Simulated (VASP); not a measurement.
Here is a VASP 6.6.1 calculation.

Contents of INCAR:

```
SYSTEM = ZrO2
ALGO = Fast
EDIFF = 1E-7
ENCUT = 520
GGA = PE
ISIF = 2
ISMEAR = 0
IVDW = 12
LASPH = .True.
LCHARG = .False.
LREAL = .False.
LWAVE = .False.
NBANDS = 19
NELM = 100
PREC = Accurate
SIGMA = 0.1
```

The input KPOINTS:

```
k-points
0
Gamma
  6 6 6
  0 0 0
```

POSCAR

```
ZrO2
1.0
    1.6234098700      0.9372761300      4.9649250300
   -1.6234098700      0.9372761300      4.9649250300
    0.0000000000     -1.8745522500      4.9649250300
Zr O
1 2
Direct
    0.0000000000      0.0000000000      0.0000000000
    0.4123853800      0.4123853800      0.4123853800
    0.5876146200      0.5876146200      0.5876146200
```

Potentials or basis: VASP PAW PBE potentials, release 64 (Zr_sv, O).

Run with:

```bash
$ cat potpaw_PBE.64/Zr_sv/POTCAR potpaw_PBE.64/O/POTCAR > POTCAR
$ mpirun -np 1 vasp_std > vasp.out
```

Estimate the dispersion energy per atom.

-0.189 eV.

What does it give for the largest force?

3.220 eV/Å.

Estimate the pressure.

-14.6 GPa.

Stress tensor (GPa, compression positive):
```
-11.02   0.00   0.00
  0.00 -11.02   0.00
  0.00   0.00 -21.82
```

Caveat: forces of over 1 eV/Å show positions far from the minimum, so gaps and moduli don't describe the material at rest.

Cost: the PBE+D3(BJ) single point behind this (3 atoms in its input) took 54 s of wall time on one MPI rank of Intel Xeon 6975P-C (Granite Rapids). The host was shared with other jobs.
